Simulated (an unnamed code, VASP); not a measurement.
**One calculation of H29C8Cl3, two programs**

```
CELL_PARAMETERS angstrom
9.15891 0.00000 0.00000
0.00000 9.15891 0.00000
0.00000 0.00000 9.15891
ATOMIC_POSITIONS crystal
C 0.92289 0.93891 0.90489
C 0.44980 0.52338 0.09140
C 0.50760 0.92555 0.34185
C 0.77383 0.54499 0.38286
C 0.50547 0.85646 0.89771
C 0.91739 0.10263 0.40045
C 0.44624 0.21939 0.58847
C 0.13576 0.55003 0.53616
Cl 0.98021 0.08683 0.01696
Cl 0.42927 0.33137 0.11323
Cl 0.55707 0.84152 0.51045
H 0.81014 0.95738 0.87334
H 0.99307 0.93603 0.80929
H 0.93243 0.83815 0.96729
H 0.53566 0.56070 0.16413
H 0.47920 0.54597 0.97880
H 0.34707 0.57605 0.11884
H 0.39075 0.94637 0.34267
H 0.56704 0.02776 0.33040
H 0.53615 0.85079 0.25406
H 0.78668 0.59907 0.48769
H 0.78633 0.42756 0.39588
H 0.85601 0.58541 0.30711
H 0.66533 0.56878 0.34112
H 0.58666 0.90045 0.97252
H 0.42077 0.80073 0.95968
H 0.55738 0.77962 0.82325
H 0.45681 0.94500 0.83522
H 0.91874 0.16433 0.29918
H 0.97245 0.16453 0.48565
H 0.97326 0.99897 0.38294
H 0.80482 0.08184 0.43223
H 0.38502 0.24758 0.49061
H 0.56037 0.24932 0.57375
H 0.43908 0.10254 0.60759
H 0.40146 0.27742 0.68193
H 0.19279 0.53506 0.63927
H 0.13889 0.66477 0.50529
H 0.02285 0.51539 0.54782
H 0.18843 0.48471 0.45205
```

Alike in both runs: functional r2SCAN; dispersion D3(BJ); k mesh 1 × 1 × 1; occupations fermi-dirac, width 0.02 eV; no spin polarisation.

The unnamed code relaxed the structure, and its values are those at the end. VASP's run is a single point on that final structure, the one shown.

|  | VASP | unnamed code |
| --- | --- | --- |
| version | VASP 6.6.1 | unnamed code |
| potentials or method | VASP PAW PBE potentials, release 64 (C, Cl, H) | scalar-relativistic, plane waves, PAW |
| plane-wave cutoff (eV) | 520 | 500 |
| valence electrons in the cell | 82 | 82 |

```tsv
	VASP	unnamed code	unnamed code less VASP
rms of the force components (eV/Å)	0.028	0.041	+0.0134
dispersion energy (meV/atom)	-12.2	-12.2	0.00
```

The unnamed code warned: «dispersion_damping_borrowed».

Caveats: the PAW data sets were made with another functional, which shifts forces and pressure a little (VASP). r2SCAN opens gaps a little over a GGA but as a rule still falls short of measured ones.

Time and hardware:

|  | unnamed code | VASP |
| --- | --- | --- |
| wall time | 179 s | not given |
| run on | 1 thread | 1 core |
| processor | Arm Neoverse V1 | Intel Xeon 6975P-C (Granite Rapids) |
| launch command | `dft run input.yaml --threads 1 --pin off --max-ram 3072MiB --backend cpu --events-out ev --progress --plain --runs-dir out` | `mpirun -np 1 vasp_gam > vasp.out` |

Each time is that of a single run on a shared host, so it is rough. The unnamed code's time covers its whole relaxation, of 2 steps. The unnamed code was a development build.
